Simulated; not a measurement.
**Zn, A15: geometry optimisation**

Theory: DFT, PBE, plane waves (420 eV) with PAW, scalar-relativistic.

k-point mesh 5×5×5, Fermi-Dirac smearing 0.1 eV, no spin polarisation. Cell and atoms relax.

Starting structure:

```
Zn
1.0
     4.95539    0.00000    0.00000
     0.00000    4.95539    0.00000
     0.00000    0.00000    4.95539
Zn
8
Direct
  0.00000 0.00000 0.00000
  0.50000 0.50000 0.50000
  0.25000 0.00000 0.50000
  0.75000 0.00000 0.50000
  0.50000 0.25000 0.00000
  0.50000 0.75000 0.00000
  0.00000 0.50000 0.25000
  0.00000 0.50000 0.75000
```

Problem. What cell does the relaxation end in?

Solution. Pm-3n with a = 4.965 Å; 15.30 Å³ per atom against 15.21 at the start (0.6 %).

Problem. How much energy does the relaxation gain?

Solution. 0.1 meV per atom.

Path of the relaxation (the plane waves are chosen anew near the end, which can shift the energy a little):

```tsv
step	E − E(final) (meV/atom)	V (Å³/atom)	P (GPa)	max force (eV/Å)
0	0.10	15.211	0.40	0.000
1	0.04	15.275	0.11	0.000
2	0.05	15.299	0.00	0.000
3	0.00	15.299	0.00	0.000
```

Time and hardware: the PBE relaxation behind this (8 atoms in its input) took 18 s of wall time on 2 threads (processor not recorded). The program was a development build.
